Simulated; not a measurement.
# CrSi6Mo2: computed properties

Method: DFT PBE, scalar-relativistic, plane waves, PAW.

Settings: cutoff 420 eV, Γ-centred mesh 12×12×12 on the computed 9-atom cell, Gaussian smearing of 0.10 eV; no spin polarisation.

The structure is relaxed at this level of theory with its symmetry kept, and needn't be the ground state of this composition.

Space group Immm (No. 71), orthorhombic, a = 3.181 Å, b = 7.766 Å, c = 9.522 Å. Cr has 10 Si at 2.55–2.57 Å, 2 Mo at 3.17 Å and 2 Cr at 3.18 Å; Si on a site of symmetry m has 5 Si at 2.51–2.68 Å, 2 Cr at 2.55 Å, 3 Mo at 2.60–2.63 Å and 4 Si at 3.09–3.22 Å; Si on a site of symmetry m2m is surrounded by 1 Cr at 2.57 Å, 5 Si at 2.57–2.63 Å, 4 Mo at 2.60 Å and 4 Si at 3.18–3.22 Å; Mo has 10 Si at 2.60–2.63 Å, 3 Mo at 3.17–3.18 Å and 1 Cr at 3.17 Å.

- Volume per atom: 13.07 Å³
- Formation energy from the elements' standard states (uncorrected): -0.436 eV/atom
- Kohn–Sham band gap: none (metal)
- Density of states at the Fermi level: 0.8 states/eV per cell
- Orbital (Löwdin) character within 0.5 eV of the Fermi level: Mo 4d 41 %, Cr 3d 38 %, Si 3p 16 %
- Bader charge by site (e): Cr (1 in the cell) 0.41, Si (4 in the cell) -0.12, Si (2 in the cell) -0.09, Mo (2 in the cell) 0.12

Spin polarisation was left out, and a magnetic state may lie lower.

The cell was found from a structure generator's guess, not taken from experiment. Löwdin shares on free-atom orbitals overweight diffuse shells.

Wall time of the runs with 9 atoms in the input, where recorded: PBE cell relaxation, 23 s; PBE single point, 46 s. They ran on 4 threads of AMD EPYC 9R45 (Zen 5). Launch command: `dft run input.yaml --threads 4 --pin off --max-ram 8192MiB --backend cpu --events-out ev --progress --plain --runs-dir out`. This isn't a like-for-like benchmark. The hosts were shared with other jobs. The program was a development build.
